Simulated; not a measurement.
Method: DFT PBE, scalar-relativistic, plane waves, PAW. Settings: cutoff 420 eV, Γ-centred meshes spaced at most about 0.3 Å⁻¹, and about 0.25 Å⁻¹ or finer for metals (2π included), Gaussian smearing. No spin polarisation.

Temperature and zero-point effects are left out.

Two relaxed structures of Sn3PbS4:

A.

```cif
data_structure
_symmetry_space_group_name_H-M 'Pm-3m'
_symmetry_Int_Tables_number 221
_cell_length_a 5.8946
_cell_length_b 5.8946
_cell_length_c 5.8946
_cell_angle_alpha 90.000
_cell_angle_beta 90.000
_cell_angle_gamma 90.000
_cell_volume 204.81
loop_
_atom_site_label
_atom_site_type_symbol
_atom_site_symmetry_multiplicity
_atom_site_Wyckoff_symbol
_atom_site_fract_x
_atom_site_fract_y
_atom_site_fract_z
_atom_site_occupancy
Sn1 Sn 3 c 0.00000 0.50000 0.50000 1
Pb1 Pb 1 a 0.00000 0.00000 0.00000 1
S1 S 3 d 0.50000 0.00000 0.00000 1
S2 S 1 b 0.50000 0.50000 0.50000 1
```

B.

```cif
data_structure
_symmetry_space_group_name_H-M 'P4/mmm'
_symmetry_Int_Tables_number 123
_cell_length_a 4.1669
_cell_length_b 4.1669
_cell_length_c 11.7845
_cell_angle_alpha 90.000
_cell_angle_beta 90.000
_cell_angle_gamma 90.000
_cell_volume 204.62
loop_
_atom_site_label
_atom_site_type_symbol
_atom_site_symmetry_multiplicity
_atom_site_Wyckoff_symbol
_atom_site_fract_x
_atom_site_fract_y
_atom_site_fract_z
_atom_site_occupancy
Sn1 Sn 2 g 0.00000 0.00000 0.75201 1
Sn2 Sn 1 c 0.50000 0.50000 0.00000 1
Pb1 Pb 1 d 0.50000 0.50000 0.50000 1
S1 S 1 a 0.00000 0.00000 0.00000 1
S2 S 2 h 0.50000 0.50000 0.24565 1
S3 S 1 b 0.00000 0.00000 0.50000 1
```

**Question.** Which arrangement of the elements on these sites is preferred, and by what margin?

**Answer.** They are level within the accuracy (1 meV/atom apart, with B the lower in these runs). The two share one framework of sites and differ in which element sits where. A has Sn and Pb ordered on rock salt sites, space group Pm-3m (No. 221), 25.6 Å³/atom and no gap on its mesh; B has Sn and Pb ordered on rock salt sites, space group P4/mmm (No. 123), 25.6 Å³/atom and a gap of 0.12 eV. Counting S atoms around Pb and Sn (those within 1.25 times the shortest such distance or 1.15 times the sum of covalent radii; the shortest distance is added where it is long for a bond), A and B both have Sn 6 from 2.9 Å, Pb 6. In A, Sn is surrounded by 6 S at 2.95 Å; Pb has 6 S at 2.95 Å; S on a site of symmetry 4/mmm has 2 Pb at 2.95 Å and 4 Sn at 2.95 Å; 1 more site not described. In B, Sn on a site of symmetry 4mm is surrounded by 6 S at 2.92–2.97 Å; Pb is surrounded by 6 S at 2.95–3.00 Å; S on a site of symmetry 4/mmm is surrounded by 6 Sn at 2.92–2.95 Å; 3 more sites not described. Both come from invented guesses. The lowest form computed isn't among them: it has space group Cm (No. 8), 25.9 Å³/atom and lies 18 meV/atom below the best shown.

For metals, differences of a few meV/atom aren't resolved. Spin–orbit coupling, which can matter for Pb, is left out. Kohn–Sham gaps at this level usually fall short of measured ones. The missing spin–orbit coupling can work the other way here. The zero gap of Pm-3m may come from the functional, which often closes small gaps. Cells relaxed within their symmetry can be saddle points.
